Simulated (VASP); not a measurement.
# MgO (Periclase): NMR shieldings

What are the shielding tensors of MgO (Periclase)? The cell is of the rock-salt type, one of the forms listed for this formula, which need not be the common one. The start is a cell from a database of measured crystal structures.

Main program and level: VASP 6.6.1; PBE; plane waves and PAW (Mg, O), in the first sound run; inputs show where later runs differ.

The database entry behind the starting cell differs from later determinations by our own check (about 0.1 % long), so it need not match the best structure at ambient conditions.

## 1. The structure

Symmetry: Fm-3m, No. 225, cubic system. Conventional cell: a = 4.217 Å, b = 4.217 Å, c = 4.217 Å, α = 90.00°, β = 90.00°, γ = 90.00°. Mg has 6 O at 2.11 Å nearest. Nearest to O lie 6 Mg at 2.11 Å. Farther neighbours and most contacts between anions are not listed.

## 2. Ground state

The next steps need an insulator, so the gap is checked first.

Contents of INCAR:

```
SYSTEM = MgO
PREC = Accurate
ENCUT = 520
EDIFF = 1E-07
NELM = 100
ISMEAR = 0
SIGMA = 0.01
LREAL = .FALSE.
ALGO = Normal
GGA = PE
NBANDS = 10
LORBIT = 11
LWAVE = .FALSE.
LCHARG = .FALSE.
KPAR = 2
```

Contents of POSCAR:

```
MgO
1.0
    0.0000000000      2.1085000000      2.1085000000
    2.1085000000      0.0000000000      2.1085000000
    2.1085000000      2.1085000000      0.0000000000
Mg O
1 1
Direct
    0.0000000000      0.0000000000      0.0000000000
    0.5000000000      0.5000000000      0.5000000000
```

Contents of KPOINTS:

```
Automatic mesh
0
Gamma
8 8 8
0 0 0
```

PAW data sets: Mg and O (PBE family, release 64).

Run with:

```sh
$ mpirun -np 2 vasp_std
```

What it wrote:

```text
[banner, memory and clock lines left out]
running    2 mpi-ranks, on    1 nodes
 distrk:  each k-point on    1 cores,    2 groups
 distr:  one band on    1 cores,    1 groups

 POSCAR found type information on POSCAR MgO
 POSCAR found :  2 types and       2 ions
 LDA part: xc-table for (Slater+PW92), standard interpolation
 POSCAR, INCAR and KPOINTS ok, starting setup
 FFT: planning ... GRIDC
 FFT: planning ... GRID_SOFT
 FFT: planning ... GRID
 WAVECAR not read
 entering main loop
       N       E                     dE             d eps       ncg     rms          rms(c)
DAV:   1     0.120462264606E+02    0.12046E+02   -0.47105E+03   668   0.706E+02
DAV:   2    -0.129402519098E+02   -0.24986E+02   -0.24437E+02   652   0.138E+02
DAV:   3    -0.134657953610E+02   -0.52554E+00   -0.52522E+00   698   0.178E+01
DAV:   4    -0.134668868890E+02   -0.10915E-02   -0.10915E-02   636   0.929E-01
DAV:   5    -0.134668904438E+02   -0.35547E-05   -0.35547E-05   670   0.526E-02    0.722E+00
DAV:   6    -0.119254617094E+02    0.15414E+01   -0.90854E+00   586   0.179E+01    0.224E+00
DAV:   7    -0.119126699585E+02    0.12792E-01   -0.49418E-02   614   0.218E+00    0.133E+00
DAV:   8    -0.119073398221E+02    0.53301E-02   -0.26531E-02   590   0.201E+00    0.207E-01
DAV:   9    -0.119070996832E+02    0.24014E-03   -0.35024E-04   654   0.144E-01    0.124E-01
DAV:  10    -0.119071239394E+02   -0.24256E-04   -0.40247E-04   626   0.163E-01    0.759E-03
DAV:  11    -0.119071254398E+02   -0.15004E-05   -0.16883E-06   628   0.118E-02    0.528E-03
DAV:  12    -0.119071253555E+02    0.84251E-07   -0.65556E-07   646   0.695E-03
   1 F= -.11907125E+02 E0= -.11907125E+02  d E =-.208129E-17
```

The job ended after 2.8 s (2 MPI ranks of AMD EPYC 9R14 (Zen 4), shared host; peak memory 0.21 GiB; 4.4 s of CPU time).

Lines that name or quote the potential files are left out of all logs, and their timing lines are given in words.

Parts of OUTCAR (step 2):

```text
ion  position               nearest neighbor table
   1  0.000  0.000  0.000-   2 2.11   2 2.11   2 2.11   2 2.11   2 2.11   2 2.11
   2  0.500  0.500  0.500-   1 2.11   1 2.11   1 2.11   1 2.11   1 2.11   1 2.11

  LATTYP: Found a face centered cubic cell.
 ALAT       =     4.2170000000

 Subroutine GETGRP returns: Found 48 space group operations
 (whereof 48 operations were pure point group operations)

The static configuration has the point symmetry O_h .

 Found     29 irreducible k-points:

   k-points           NKPTS =     29   k-points in BZ     NKDIM =     29   number of bands    NBANDS=     10

   dimension x,y,z NGX =    24 NGY =   24 NGZ =   24
   dimension x,y,z NGXF=    48 NGYF=   48 NGZF=   48

   ENCUT  =  520.0 eV  38.22 Ry    6.18 a.u.   5.54  5.54  5.54*2*pi/ulx,y,z

   NELECT =       8.0000    total number of electrons

 k-points in reciprocal lattice and weights: Automatic mesh
   0.00000000  0.00000000  0.00000000       0.002
   0.12500000  0.00000000  0.00000000       0.016
   0.25000000  0.00000000  0.00000000       0.016
   0.37500000  0.00000000  0.00000000       0.016
   0.50000000  0.00000000  0.00000000       0.008
   0.12500000  0.12500000  0.00000000       0.012
   0.25000000  0.12500000  0.00000000       0.047
   0.37500000  0.12500000  0.00000000       0.047
   0.50000000  0.12500000  0.00000000       0.047
[...]
-0.37500000  0.50000000  0.12500000       0.023
  -0.25000000  0.50000000  0.25000000       0.012

 average (electrostatic) potential at core
       1 -35.0569       2 -69.5881

 E-fermi :   3.2158

 k-point     1 :       0.0000    0.0000    0.0000
  band No.  band energies     occupation
      1     -14.0848      2.00000
      2       3.1607      2.00000
      3       3.1607      2.00000
      4       3.1607      2.00000
      5       7.8529      0.00000
      6      18.9406      0.00000
      7      18.9406      0.00000
      8      18.9406      0.00000
      9      22.8479      0.00000
    ...

 k-point     2 :       0.1250    0.0000    0.0000
  band No.  band energies     occupation
      1     -13.9225      2.00000
      2       2.2077      2.00000
      3       3.0583      2.00000
      4       3.0583      2.00000
      5       8.7678      0.00000
      6      17.2626      0.00000
      7      19.2973      0.00000
      8      19.2973      0.00000
      9      23.6446      0.00000
    ...

 k-point     3 :       0.2500    0.0000    0.0000
  band No.  band energies     occupation
      1     -13.5010      2.00000
      2       0.5086      2.00000
      3       2.8222      2.00000
      4       2.8222      2.00000
      5      10.2165      0.00000
      6      15.7137      0.00000
      7      19.7844      0.00000
      8      19.7844      0.00000
      9      23.2555      0.00000
    ...

  Total        0.3936316      0.3936316      0.3936316     -0.0000000     -0.0000000     -0.0000000
  in kB       33.6395166     33.6395166     33.6395166     -0.0000000     -0.0000000     -0.0000000
  external PRESSURE =      33.6395166 kB  Pullay stress =       0.0000000 kB

  energy-cutoff  :      520.00
  volume of cell :       18.75
      direct lattice vectors                 reciprocal lattice vectors
     0.000000000  2.108500000  2.108500000    -0.237135404  0.237135404  0.237135404
     2.108500000  0.000000000  2.108500000     0.237135404 -0.237135404  0.237135404
     2.108500000  2.108500000  0.000000000     0.237135404  0.237135404 -0.237135404

 POSITION                                       TOTAL-FORCE (eV/Angst)
 -----------------------------------------------------------------------------------
      0.00000      0.00000      0.00000        -0.000000     -0.000000      0.000000
      2.10850      2.10850      2.10850         0.000000      0.000000     -0.000000
 -----------------------------------------------------------------------------------
    total drift:                               -0.000000     -0.000000      0.000000

  FREE ENERGIE OF THE ION-ELECTRON SYSTEM (eV)
  ---------------------------------------------------
  free  energy   TOTEN  =       -11.9071253555 eV

  energy  without entropy=      -11.9071253555  energy(sigma->0) =      -11.90712536

 total charge
# of ion       s       p       d       tot
------------------------------------------
    1        0.148   0.178   0.079   0.405
    2        1.542   3.559   0.000   5.101
--------------------------------------------------
tot          1.690   3.737   0.079   5.505

[... 3 further parts left out ...]
```

The gap is read on the k-mesh alone, so it is an upper bound where the band edges lie off the mesh.

This step gave:

```
free energy (TOTEN)            : -11.91 eV
Fermi energy                   : 3.216 eV
pressure                       : 3.364 GPa
gap on the k-mesh              : 4.692 eV
least direct gap on the k-mesh : 4.692 eV
```

The cell has a gap of 4.69 eV on this mesh and a pressure of +3.4 GPa, which holds the misfit of the given cell and coordinates with this functional, and any error of cutoff, mesh and data sets.

(Part 1 of 3 ends here.)

[Lines on the potential files, build, host, timing and source positions are cut from VASP's logs without a mark.]

[Logs are printed without paths, hosts, clocks, repeated set-up lines and the standing remarks that a program may print on its own settings, such as how far it seeks lower states.]

[Hosts, paths, dates, database ids (printed as entryN), source tags and the programs' standing remarks are cut or masked in the printed files.]
